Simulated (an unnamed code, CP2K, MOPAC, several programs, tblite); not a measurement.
Many methods on one cell: In4PN3 (ordering on zincblende)

In4PN3 as one 8-atom ordering (I-42m) on the zincblende lattice, relaxed with r2SCAN in the unnamed code, was computed with several methods. Space group I-42m (No. 121), tetragonal; a = 5.250 Å, c = 10.302 Å in the conventional setting, 17.75 Å³ an atom. N has 4 In at 2.21 Å; In has 3 N at 2.17–2.21 Å and 1 P at 2.48 Å; N has 4 In at 2.17 Å; P has 4 In at 2.48 Å. The structure was generated, not taken from experiment, and needn't be the ground state; spin polarisation is off.

Space group I-42m (No. 121). a = 5.250 Å, b = 5.250 Å, c = 10.302 Å, α = 90.00°, β = 90.00°, γ = 90.00°
```json
{"atom": "N", "site": "4d", "symmetry": "-4..", "x": "0.5000", "y": "0.0000", "z": "0.2500"}
{"atom": "In", "site": "8i", "symmetry": "..m", "x": "0.2757", "y": "0.7243", "z": "0.1354"}
{"atom": "N", "site": "2b", "symmetry": "-42m", "x": "0.5000", "y": "0.5000", "z": "0.0000"}
{"atom": "P", "site": "2a", "symmetry": "-42m", "x": "0.0000", "y": "0.0000", "z": "0.0000"}
```

Gaps and times are for a single point on this cell; volume and bulk modulus come from each method's own relaxation or energy curve at fixed shape, which is too stiff where a cell has free coordinates or axes. Times are rough, from shared hosts (Arm Neoverse V2), and each method has its own mesh and cell size. A double dagger marks a value from a curve with shape and coordinates held. PM6 (MOPAC), PM7 (MOPAC), GFN2-xTB (tblite) treat a cluster of cells at its zone centre, which samples few k points: where these miss a band edge, the gap comes out too large for that reason alone. Gaps from k meshes are read at a limited set of points (mesh, symmetry points, PBE's band edges), so each method's own least gap may be somewhat smaller. xTB and the PM methods were fitted mostly to molecules, and can miss a solid's gap by electronvolts. Minimal bases can be far off for gaps. d marks a direct gap, i an indirect one (no mark: not told apart), a dash a value that wasn't computed or didn't pass its checks.

| method | kind | gap (eV) | own volume (Å³/atom) | bulk modulus (GPa) | atoms computed | processor time |
| --- | --- | --- | --- | --- | --- | --- |
| PM7 (MOPAC) | semi-empirical | 6.44 | – | – | 64 | – |
| PM6 (MOPAC) | semi-empirical | 8.21 | – | – | 64 | – |
| GFN2-xTB (tblite) | tight binding | 0.07 | – | – | 64 | – |
| light PBE (260 eV, its own mesh) | light plane-wave | 0.01 | – | – | 8 | 6.2 s |
| PBE | semilocal | 0.01 | 18.28 | 100‡ | 8 | 35 s |
| PBE/SZV (CP2K) | small basis | 0.03 i | 19.14‡ | 93‡ | 8 | – |
| r2SCAN | semilocal | 0.01 | 17.75 | 115‡ | 8 | 73 s |
| PBE/DZVP (CP2K) | small basis | 0.01 | 18.52‡ | 99‡ | 8 | – |

Volumes against r2SCAN's: PBE +3.0 %.

Runs without a result: GFN1-xTB (tblite) (single point).

With PBE and r2SCAN the bands overlap or touch, or nearly. Semilocal functionals can close a real gap, so this doesn't show a metal; small gaps of other methods may in turn close between the points read or with spin-orbit coupling, and the solid may be a semimetal.

Spin-orbit coupling is left out.
